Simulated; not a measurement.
The same group exchange along the group Mg, Zn, Cd.

Gas-phase electronic energies from the program, PBE0-D4/def2-TZVP geometries. CBS: MP2 limit from def2 TZ/QZ plus the TZ coupled-cluster correction, frozen cores. This one scheme is used for every species. Functionals use def2-TZVPP. def2 core potentials past Kr. For Cd, Mg outer-core shells are correlated without core-valence functions, which leaves a few kJ/mol of doubt a bond. Scalar relativity is left out up to krypton. One conformer a species, not always the lowest.

| reaction | CCSD(T)/CBS(def2) (kJ/mol) |
| --- | --- |
| `C[CH2][Mg][Cl]` + ethane → `C[CH2][Mg][CH2]C` + HCl | 243 |
| `C[CH2][Zn][Cl]` + ethane → diethylzinc + HCl | 184 |
| `C[CH2][Cd][Cl]` + ethane → `C[CH2][Cd][CH2]C` + HCl | ? |

Problem. Fill in the missing values. (An estimate is asked.)

Solution. The program gave: `C[CH2][Cd][Cl]` + ethane → `C[CH2][Cd][CH2]C` + HCl: +177.8 kJ/mol.

Largest T1 diagnostic: 0.013, for `C[CH2][Zn][Cl]`.

Wall-clock times of runs on species here: PBE0-D4/def2-TZVP vibrational analysis (8 runs), 1.5 s to 3.1 min each. They ran on 2 to 4 threads of various AMD EPYC and Arm Neoverse processors (where recorded), plus one NVIDIA H100 GPU for 3 of the runs. Some shared hosts and GPUs; development build.
